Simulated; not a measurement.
Recipe of this trial structure of MgSe: 4-connected net, two elements alternating (P6_222, No. 180). The dimensions are guesses.

```cif
data_structure
_symmetry_space_group_name_H-M 'P 1'
_symmetry_Int_Tables_number 1
_cell_length_a 4.0759
_cell_length_b 4.0759
_cell_length_c 8.9263
_cell_angle_alpha 90.000
_cell_angle_beta 90.000
_cell_angle_gamma 120.000
_cell_volume 128.42
loop_
_atom_site_label
_atom_site_type_symbol
_atom_site_fract_x
_atom_site_fract_y
_atom_site_fract_z
_atom_site_occupancy
Mg1 Mg 0.00000 0.50000 0.16667 1
Mg2 Mg 0.50000 0.50000 0.83333 1
Mg3 Mg 0.50000 0.00000 0.50000 1
Se1 Se 0.50000 0.50000 0.33333 1
Se2 Se 0.50000 0.00000 0.00000 1
Se3 Se 0.00000 0.50000 0.66667 1
```

Computed with DFT PBE, scalar-relativistic, plane waves, PAW. Cutoff 420 eV, Gaussian smearing, Γ-centred meshes. Cell and atoms relax first on a coarse mesh and then on a converged one. In between, the cell is made exact in the group found at 0.06 Å. The steps can't lower the symmetry of their start. No spin polarisation.

A guess keeps its type if space group and coordination stay and the shape of the cell changes little (axis ratios within about 15 %, angles within 6°); the volume may change.

Question: Does it keep its structure type, or change into something else?

Answer: It keeps its type. The symmetry stays P6_222 (No. 180). The volume per atom grows by 11.1 %, from 21.4 to 23.8 Å³. The shortest distance goes from 2.52 Å (Mg–Se) to 2.62 Å (Mg–Se). The ratio c/a of the conventional cell changes by a factor of 1.10. Counting neighbours within 15 % of an atom's shortest distance, the start has Mg 4, Se 4 and the end Mg 4, Se 4.

The zero of energy is the elements' standard structures at the same level; no fitted shifts are applied.

Question: At what energy does it end?

Answer: −1.158 eV/atom. A negative formation energy is needed for stability but isn't enough: competing phases decide.

The last run used a 12×12×4 mesh (in the run's order of axes) for its 6-atom cell and Gaussian smearing of 0.02 eV. The reference form of Se is held partly by dispersion forces, which this level lacks. Symmetry constrained the relaxation, so the result can be a saddle point.

Wall time of the runs with 6 atoms in the input, where recorded: PBE single point, 5 s; PBE cell relaxation (2 runs), 25 to 59 s each. They ran on one thread of AMD EPYC 7R43 (Zen 3). Launch command: `dft run input.yaml --threads 1 --pin off --max-ram 2560MiB --backend cpu --events-out ev --progress --plain --runs-dir out`. The times give a sense of scale, and aren't a controlled comparison. The hosts were shared, so the times are rough. The program was a development build.
